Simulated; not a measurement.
B₂SbN as one 4-atom ordering on the zincblende lattice, 4 atoms and 26 valence electrons in a cell of about 49 Å³, was run 5 times in a PAW code, each time on 2 threads of Intel(R) Xeon(R) 6975P-C (Granite Rapids), with other jobs on the host. The times are single readings and vary with the host's load.

```csv
run,k mesh,irreducible k,cutoff (eV),plane waves,bands,SCF iterations,wall time,peak host memory (GiB)
"relaxation, PBE",10×10×10,116,420,1007,17,81,24 s,0.49
"relaxation, r2SCAN",8×8×8,65,500,1219,17,38,19 s,0.6
"bands, PBE",10×10×10,116,420,971,18,8,3.6 s,0.47
"single point, r2SCAN",10×10×10,116,500,1219,18,9,?,?
"single point, PBE+SOC",10×10×10,116,420,971,36,10,?,?
```

Q: Estimate the missing times and memories.

A:
```json
{"run": "single point, r2SCAN", "wall time": "7.9 s", "peak host memory (GiB)": "0.58"}
{"run": "single point, PBE+SOC", "wall time": "15 s", "peak host memory (GiB)": "0.75"}
```

Only the levels marked +SOC include spin-orbit coupling.
